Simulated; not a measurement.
All numbers below come from an electronic-structure code, DFT PBE, scalar-relativistic, plane waves, PAW. Cutoff 420 eV, Γ-centred meshes of about 0.25 Å⁻¹ or finer for metals and 0.3 Å⁻¹ for insulators (2π included), Gaussian smearing. No spin polarisation.

Relaxed structures of Na3Re2Te2, with energies over the first row. Coordination counts Na or Re atoms around Te (for each partner element, those within 1.25 times its shortest distance or 1.15 times the sum of covalent radii, where it is the nearest in units of that sum or under 1.3; a plus sign parts groups by distance over the sum of covalent radii).

```json
{"#": "1", "form": "C2/m", "sites": "Na 4i, 2a; Re 4i; Te 4i", "V (Å³/atom)": "23.0", "coordination": "Te 10", "ΔE (meV/atom)": "0"}
{"#": "2", "form": "Cmmm", "sites": "Na 4j, 2a; Re 4j; Te 4i", "V (Å³/atom)": "26.4", "coordination": "Te 8+2", "ΔE (meV/atom)": "135"}
```

A further structure, relaxed alike:

```
Na Re Te
1.0
     1.70321  -15.62686    0.00000
     1.70321   15.62686    0.00000
     0.00000    0.00000    3.33819
Na Re Te
3 2 2
Direct
  0.30445 0.69555 0.00000
  0.00000 0.00000 0.00000
  0.69555 0.30445 0.00000
  0.11446 0.88553 0.00000
  0.88553 0.11446 0.00000
  0.42391 0.57609 0.50000
  0.57609 0.42391 0.50000
```

Task: Where does it fall in the ranking, and at what energy?

Result: It is the highest, 371 meV/atom above row 1, with space group Cmmm (No. 65) and 25.4 Å³/atom. Counting Na or Re atoms around Te, this cell has Te 4+4+2 and row 1 has Te 10. Around Na on a site of symmetry m2m lie 2 Re at 3.05 Å and 4 Na at 3.34–3.41 Å; around Na on a site of symmetry mmm lie 4 Na at 3.34–3.41 Å, 8 Te at 3.37 Å and 2 Re at 3.58 Å; Re is surrounded by 4 Te at 2.67 Å, 2 Na at 3.05 Å, 4 Re at 3.34–3.41 Å and 1 Na at 3.58 Å; Te is surrounded by 4 Re at 2.67 Å, 4 Te at 3.34–3.41 Å, 4 Na at 3.37 Å and 2 Na at 4.09 Å.

Even the lowest cell shown lies +0.17 eV/atom against the elements' standard structures at this level. Spin–orbit coupling, which can matter for Re and Te, is left out. Trial moments fell under 0.15 μB along the way in C2/m and Cmmm; another start might hold them. With atoms moved at random, row 1 came back. Row 2 and the further cell had no clear such test and can be saddle points. Some candidate types were left out of the draw beforehand, so a known form may be missing.

Wall time of the runs, where recorded: PBE single point (3 runs, 7 atoms), 43 s to 2.4 min each on one thread; PBE cell relaxation (3 runs, 7 atoms), 5.5 to 13 min each on one thread; PBE phonon run, 38 min on 3 threads. They ran on Arm Neoverse V1. Launch command of the longest: `dft run input.yaml --threads 3 --pin off --max-ram 7680MiB --backend cpu --events-out ev --progress --plain --runs-dir out`. Each time covers all that its run computed. The hosts were shared, and the program was a development build.
